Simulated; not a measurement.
Molecular dynamics on a 1×1×1 supercell (3 atoms) of PtSe2 (CdCl2 type), relaxed with r2SCAN+rVV10. Forces come from PBEsol in a PAW code: Langevin thermostat and barostat (NPT), 800 K, steps of 2 fs. Spin polarisation is off, nuclei are classical, and the run is far too short for thermal averages. The structure comes from a prototype and may be hypothetical.

```yaml
crystal:
  lattice:
    - [1.84570169, 1.0656163676, 5.7607123032]
    - [-1.84570169, 1.0656163676, 5.7607123032]
    - [0.0, -2.1312327351, 5.7607123032]
  atoms:
    - { symbol: Pt, position: [0.0, 0.0, 0.0] }
    - { symbol: Se, position: [0.2567812147, 0.2567812147, 0.2567812147] }
    - { symbol: Se, position: [0.7432187853, 0.7432187853, 0.7432187853] }
kpoints:
  mp_grid: { grid: [4, 4, 4] }
hamiltonian:
  xc: pbesol
scf:
  occupations: { method: fermi_dirac, width: 0.069 }
md:
  ensemble: npt_langevin
  temperature: 800
  timestep: 2.0
  n_steps: 40
  initial_velocities: maxwell_boltzmann
  seed: 8736
```

Run as `dft run input.yaml --threads 4 --pin off --max-ram 3686MiB --backend cpu --events-out ev --progress --plain --runs-dir out`. It took 2.2 min on 4 threads of Intel(R) Xeon(R) Processor @ 2.50GHz (Skylake/Cascade Lake), with other jobs on the host; peak host memory 0.46 GiB.

```tsv
step	t (fs)	T (K)	free energy F from step 0 (meV/atom)	kinetic energy (meV/atom)	pressure (GPa)	volume (Å³/atom)	largest force (eV/Å)
0	0	533	0.0	68.9	-0.41	22.66	0.17
1	2	536	0.7	69.3	-0.56	22.65	0.23
2	4	566	1.8	73.1	-0.58	22.63	0.29
3	6	486	3.3	62.8	-0.53	22.60	0.34
4	8	522	5.2	67.5	-0.31	22.55	0.40
5	10	453	7.5	58.6	-0.06	22.50	0.50
6	12	512	10.6	66.1	0.33	22.45	0.64
7	14	387	14.4	50.0	0.50	22.41	0.79
8	16	458	18.7	59.3	0.79	22.38	0.93
9	18	376	23.7	48.6	1.06	22.34	1.09
10	20	376	28.7	48.7	1.30	22.31	1.22
11	22	353	33.4	45.7	1.40	22.28	1.32
12	24	384	37.7	49.6	1.50	22.25	1.40
13	26	369	41.6	47.7	1.52	22.23	1.45
14	28	397	44.8	51.4	1.46	22.20	1.46
15	30	398	47.5	51.5	1.35	22.17	1.46
16	32	344	49.7	44.5	1.19	22.15	1.45
17	34	315	51.8	40.7	1.10	22.13	1.43
18	36	254	53.9	32.8	1.00	22.11	1.42
19	38	221	56.1	28.5	0.84	22.11	1.42
20	40	297	58.8	38.4	0.72	22.11	1.44
21	42	281	61.5	36.4	0.60	22.10	1.46
22	44	306	63.8	39.5	0.55	22.09	1.46
23	46	325	66.5	42.0	0.55	22.06	1.46
24	48	282	68.7	36.5	0.54	22.04	1.45
25	50	264	70.2	34.2	0.56	22.03	1.42
26	52	364	71.6	47.1	0.67	22.01	1.37
27	54	386	72.9	49.9	0.83	21.98	1.29
28	56	360	74.3	46.5	1.03	21.93	1.23
29	58	336	75.4	43.5	1.21	21.88	1.23
30	60	324	76.1	41.8	1.39	21.83	1.25
31	62	300	76.7	38.8	1.54	21.80	1.27
32	64	254	76.9	32.8	1.64	21.76	1.30
33	66	365	76.6	47.1	1.84	21.73	1.33
34	68	293	76.2	37.9	1.93	21.70	1.36
35	70	262	76.1	33.9	2.07	21.67	1.38
36	72	378	75.6	48.9	2.30	21.62	1.38
37	74	434	74.7	56.1	2.43	21.57	1.38
38	76	373	73.3	48.2	2.44	21.54	1.37
39	78	423	71.4	54.7	2.53	21.51	1.36
40	80	394	69.2	50.9	2.60	21.47	1.34
```

The temperature starts at 533 K, is lowest at step 19 (221 K, 38 fs) and ends at 394 K. The thermostat hasn't had time to restore it. The atoms start on their lattice sites with kinetic energy alone, so much of it first passes into potential energy. The first value is 2/3 of the setting, since velocities are drawn without the motion of the centre of mass and T is counted over all atoms.

Positions (Å) and forces (eV/Å) at step 40:
```
cell (Å): 1.813 1.047 5.658; -1.813 1.047 5.658; 0.000 -2.093 5.658
Pt  -0.087   0.047   0.011     0.544   0.458  -0.371
Se  -0.186   0.058   4.287     0.750  -0.194   0.173
Se   0.093   0.110  12.686    -1.294  -0.265   0.198
```

Where bands overlap the cell is a metal at that level, and these k meshes limit energies, forces and stress. Overlaps of a few tenths of an eV in semilocal functionals can be an artefact that a hybrid or GW lifts.
